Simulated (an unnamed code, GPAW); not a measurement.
## A script for InSe (PBE in single-zeta orbitals)

These are simulated results from GPAW 26.7.0, not measurements. The cell was built from a prototype and was relaxed with r2SCAN in plane waves (unnamed code). It may be hypothetical. It is a single sheet, repeated along a and b, with vacuum along c. All runs are without spin polarisation.

The sheet's in-plane cell has a = 4.037 Å, b = 4.037 Å (γ = 120.0°), and its outermost atoms lie 5.32 Å apart along the normal. In has 3 Se at 2.65 Å and 1 In at 2.80 Å; Se has 3 In at 2.65 Å.

The basis is minimal: single zeta, one radial function for each shell that the log's basis lists. It describes the filled bands fairly and the empty ones poorly.

run.py reads:

```python
import json
from ase import Atoms
from gpaw import GPAW, PW, FermiDirac

atoms = Atoms(['In', 'In', 'Se', 'Se'],
              cell=[[4.03722033, 0.0, 0.0], [-2.01861017, 3.49633537, 0.0], [0.0, 0.0, 33.765176]],
              scaled_positions=[[0.333333333, 0.666666667, 0.367185318], [0.333333333, 0.666666667, 0.284373555], [0.666666667, 0.333333333, 0.404573481], [0.666666667, 0.333333333, 0.246985391]],
              pbc=True)
calc = GPAW(mode='lcao', basis='sz(dzp)', h=0.2, xc='PBE', kpts={'size': (6, 6, 1), 'gamma': True},
            occupations=FermiDirac(0.02), maxiter=100, legacy_gpaw=True, txt='gpaw.txt')
atoms.calc = calc
res = {'energy': atoms.get_potential_energy(force_consistent=True)}
res['electrons'] = calc.get_number_of_electrons()
res['k'] = calc.get_ibz_k_points().tolist()
res['levels'] = [calc.get_eigenvalues(kpt=i).tolist() for i in range(len(res['k']))]
points = [[0.0, 0.0, 0.0], [0.5, 0.0, 0.0], [0.333333, 0.333333, 0.0], [-0.09375, 0.177083, 0.0]]
bands = calc.fixed_density(kpts=points, symmetry='off', txt='bands.txt')
res['points'] = [bands.get_eigenvalues(kpt=i).tolist() for i in range(len(points))]
json.dump(res, open('results.json', 'w'))
print('free energy (eV):', round(res['energy'], 5))
```

Command: `python run.py`.

The log gpaw.txt, trimmed of paths, versions and times, then the last line on the terminal. An iter line gives the energy in eV and the logarithms of the changes of orbitals (plane waves alone) and density (c: converged):

```
___ ___ ___ _ _ _
 |   |   |_  | | | |

 | | | | | . | | | |

 |__ |  _|___|_____|  26.7.0
 |___|_|

Input parameters:
  basis: sz(dzp)
  h: 0.2
  kpts: {gamma: True,
         size: (6, 6, 1)}
  maxiter: 100
  mode: lcao
  occupations: {fixmagmom: False,
                name: fermi-dirac,
                width: 0.02}
  xc: PBE

System changes: positions, numbers, cell, pbc, initial_charges, initial_magmoms

Initialize ...

species:
  In:
    name:    Indium
    Z:       49.0
    valence: 13
    core:    36
    charge:  0.0  # [|e|]
    compensation charges:
      type: gauss
      rc: 0.36  # [Å]
      lmax: 2
    cutoffs:
      filter: 2.09  # [Å]
      core: 2.48  # [Å]
    projectors
    | kind |    occ | energy [eV] | rcut [Å] |

    |------|--------|-------------|----------|

    |   5s |  2.000 |      -8.203 |    1.185 |

    |   5p |  1.000 |      -2.521 |    1.244 |

    |   4d | 10.000 |     -18.629 |    1.148 |

    |    s |        |      19.008 |    1.185 |

    |    p |        |      24.691 |    1.244 |

    |    d |        |       8.583 |    1.148 |

    LCAO basis set for In:
      Name: sz(dzp)
      Number of radial functions: 3
      Number of spherical harmonics: 9
        l=0, rc=7.7188 Bohr: 5s-sz confined orbital
        l=1, rc=10.7500 Bohr: 5p-sz confined orbital
        l=2, rc=4.4219 Bohr: 4d-sz confined orbital
      Number of RI-basis functions 0

  Se:
    name:    Selenium
    Z:       34.0
    valence: 6
    core:    28
    charge:  0.0  # [|e|]
    compensation charges:
      type: gauss
      rc: 0.27  # [Å]
      lmax: 2
    cutoffs:
      filter: 1.77  # [Å]
      core: 2.67  # [Å]
    projectors
    | kind |    occ | energy [eV] | rcut [Å] |

    |------|--------|-------------|----------|

    |   4s |  2.000 |     -17.277 |    0.847 |

    |   4p |  4.000 |      -6.512 |    1.005 |

    |    s |        |       9.935 |    0.847 |

    |    p |        |      20.699 |    1.005 |

    |    d |        |       0.000 |    0.847 |

    LCAO basis set for Se:
      Name: sz(dzp)
      Number of radial functions: 2
      Number of spherical harmonics: 4
        l=0, rc=5.7344 Bohr: 4s-sz confined orbital
        l=1, rc=7.2656 Bohr: 4p-sz confined orbital
      Number of RI-basis functions 0

Reference energy: -452157.903581  # eV

Spin-paired calculation

Convergence criteria:
 Maximum [total energy] change in last 3 cyles: 0.0005 eV / valence electron
 Maximum integral of absolute [dens]ity change: 0.0001 electrons / valence electron
 Maximum integral of absolute [eigenst]ate change: 4e-08 eV^2 / valence electron
 Maximum number of scf [iter]ations: 100
 (Square brackets indicate name in SCF output, whereas a 'c' in
 the SCF output indicates the quantity has converged.)

Symmetries present (total): 2

  ( 1  1  0)  ( 1  0  0)
  ( 0 -1  0)  ( 0  1  0)
  ( 0  0  1)  ( 0  0  1)

36 k-points: 6 x 6 x 1 Monkhorst-Pack grid + [1/12,1/12,0.000000]
13 k-points in the irreducible part of the Brillouin zone
       k-points in crystal coordinates                weights
   0:     0.00000000    0.00000000    0.00000000          1/36
   1:     0.16666667   -0.33333333    0.00000000          2/36
   2:     0.16666667   -0.16666667    0.00000000          4/36
   3:     0.16666667    0.00000000    0.00000000          2/36
   4:     0.33333333   -0.33333333    0.00000000          4/36
   5:     0.33333333   -0.16666667    0.00000000          4/36
   6:     0.33333333    0.00000000    0.00000000          2/36
   7:     0.33333333    0.33333333    0.00000000          2/36
   8:     0.33333333    0.50000000    0.00000000          4/36
   9:     0.50000000    0.00000000    0.00000000          1/36
          ...
  12:     0.50000000    0.50000000    0.00000000          2/36

Wave functions: LCAO
  Diagonalizer: Serial LAPACK
  Atomic Correction: dense with blas
  Data-type: complex

Occupation numbers: Fermi-Dirac:
  width: 0.0200  # eV

Eigensolver
   LCAO using direct dense diagonalizer

Densities:
  Coarse grid: 16*16*168 grid
  Fine grid: 32*32*336 grid
  Total Charge: 0.000000

Density mixing:
  Method: separate
  Backend: msr1
  Linear mixing parameter: 0.05
  old densities: 10
  Width of damping distribution: 1.1
  Damping of long wavelength oscillations: 20

Hamiltonian:
  XC and Coulomb potentials evaluated on a 32*32*336 grid
  Using the PBE Exchange-Correlation functional
  Interpolation: tri-quintic (5. degree polynomial)
  Poisson solver: FastPoissonSolver using
    Stencil: 8*3+1=25 point O(h^6) finite-difference Laplacian
    FFT axes: [np.int64(0), np.int64(1), np.int64(2)]
    FST axes: []

XC parameters: PBE with 2 nearest neighbor stencil

Total number of cores used: 1

Number of atoms: 4
Number of atomic orbitals: 26
Number of bands in calculation: 26
Number of valence electrons: 38
Bands to converge: occupied
Positions:
   0 In    -0.000000    2.330890   12.398077    ( 0.0000,  0.0000,  0.0000)
   1 In    -0.000000    2.330890    9.601923    ( 0.0000,  0.0000,  0.0000)
   2 Se     2.018610    1.165445   13.660495    ( 0.0000,  0.0000,  0.0000)
   3 Se     2.018610    1.165445    8.339505    ( 0.0000,  0.0000,  0.0000)

Unit cell:
           periodic     x           y           z      points  spacing
  1. axis:    yes    4.037220    0.000000    0.000000    16     0.2185
  2. axis:    yes   -2.018610    3.496335    0.000000    16     0.2185
  3. axis:    yes    0.000000    0.000000   33.765176   168     0.2010

  Lengths:   4.037220   4.037220  33.765176
  Angles:   90.000000  90.000000 120.000000

Effective grid spacing dv^(1/3) = 0.2229

iter:   1   -11.332886        c
iter:   2   -11.253916        c -1.31
iter:   3   -10.948036        c -1.35
iter:   4   -10.925456        c -1.86
iter:   5   -10.924931        c -2.90
iter:   6   -10.924886c       c -3.13
iter:   7   -10.924768c       c -3.33
iter:   8   -10.924767c       c -4.42c

Converged after 8 iterations.

Energy contributions relative to reference atoms: (reference = -452157.903581)

Kinetic:       +107.720275
Potential:      -98.023514
External:        +0.000000
XC:             -21.115137
Entropy (-ST):   -0.000000
Local:           +0.493608
SIC:             +0.000000
--------------------------
Free energy:    -10.924767
Extrapolated:   -10.924767

Showing only first 2 kpts
 Kpt  Band  Eigenvalues  Occupancy
  0    17     -4.53893    2.00000
  0    18     -3.72441    2.00000
  0    19     -2.47111    0.00000
  0    20     -1.10425    0.00000

  1    17     -5.52599    2.00000
  1    18     -3.93401    2.00000
  1    19     -0.93599    0.00000
  1    20     -0.52004    0.00000

Fermi level: -2.92805

Gap: 1.218 eV
Transition (v -> c):
  (s=0, k=3, n=18, [0.17, 0.00, 0.00]) -> (s=0, k=0, n=19, [0.00, 0.00, 0.00])
Direct/indirect transitions are different
Direct gap: 1.253 eV
Transition at: (s=0, k=0, n=18, [0.00, 0.00, 0.00])

free energy (eV): -10.92477
```

The gap in the log is over the mesh alone; results.json adds the listed points. PBE in single-zeta orbitals gives a gap of 1.21 eV. On the same cell, plane-wave PBE (unnamed code, 12×12×1 k points and the special points) gives a gap of 1.52 eV and r2SCAN a gap of 1.94 eV; on shared hosts these took about 32 and 78 core-seconds on the 4-atom cell. Semilocal gaps usually lie below measured ones.

Spin-orbit coupling is left out, which matters wherever the heavy atoms make up the band edges.
